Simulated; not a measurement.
# Ga₃P polymorphs, one row open

Level of theory: DFT PBE, scalar-relativistic, plane waves, PAW. All cells share a 420 eV cutoff and Γ-centred k meshes spaced about 0.3 Å⁻¹ or finer (0.25 for metals, 2π included). No spin polarisation.

Temperature and zero-point effects are left out. Rows are sorted by volume; energies count from the lowest form computed. Coordination counts Ga atoms around P (those within 1.25 times the shortest such distance or 1.15 times the sum of covalent radii, 1.27 where that leaves under three).

| row | form | source | atoms | coordination | V (Å³/atom) | gap on mesh (eV) | ΔE (meV/atom) |
| --- | --- | --- | --- | --- | --- | --- | --- |
| 1 | Fmmm | invented | 4 | P 8 | 18.1 | 0 | ? |
| 2 | Pnma | invented | 16 | P 5 | 19.2 | 0 | 87 |
| 3 | P6_3/mmc | invented | 8 | P 6 | 19.8 | 0 | 118 |
| 4 | P3m1 | invented | 8 | P 4 | 20.8 | 0 | 40 |
| 5 | P-4m2 | invented | 4 | P 4 | 22.5 | 0 | 0 |

The cell of row 1:

```xyz
4
Lattice="0.0000 2.6925 5.1396 2.6101 0.0000 5.1396 2.6101 2.6925 0.0000" Properties=species:S:1:pos:R:3 pbc="T T T"
Ga    2.6101    2.6925    5.1396
Ga    0.0000    1.3463    2.5698
Ga    2.6101    1.3463    2.5698
P     0.0000    0.0000    0.0000
```

Q: How far above the lowest form does the open row lie?

A: 169 meV/atom, which puts it above row 3, the highest in the table. Counting Ga atoms around P, row 1 has P 8 and the lowest form (row 5) has P 4.

An observed structure of this formula, if there is one, may be missing.

Cells relaxed within their symmetry can be saddle points. Some candidate types were left out of the draw beforehand, so a known form may be missing.

The energy follows the coordination of phosphorus: both fourfold forms lie lowest, and the cost rises through five- and sixfold to eightfold coordination in Fmmm, at 169 meV/atom. Density is a poorer guide, since Pnma is both denser and lower in energy than P6_3/mmc. The likely reason is the directional sp³ bonding that also governs tetrahedral GaP. Four neighbours allow short, strong Ga–P bonds, whereas the eightfold shell in Fmmm spreads the same valence electrons over contacts all clearly longer than a normal Ga–P bond.

The absence of a gap in every form fits the composition: gallium beyond the 1:1 ratio brings electrons that Ga–P bonds cannot take up, and these probably occupy delocalised Ga–Ga states. Compression should favour the denser packings over P-4m2, though P6_3/mmc gains nothing over Pnma in either energy or volume. The ranking does not show that Ga₃P can form at all, because the decisive comparison is with GaP plus elemental gallium.

Timing: 11 of the runs behind this (1 unconverged or failed) lasted 22 s to 13 min of wall time each (median 72 s), on 1 to 3 threads of Intel Xeon 6975P-C (Granite Rapids). For example: PBE cell relaxation (9 runs, 4 to 16 atoms), 22 s to 13 min each on one thread; PBE phonon run, 2.4 min on 3 threads. Launch command of the longest: `dft run input.yaml --threads 1 --pin off --max-ram 2560MiB --backend cpu --events-out ev --progress --plain --runs-dir out`. Each time covers all that its run computed. The hosts were shared with other jobs. The program was a development build.
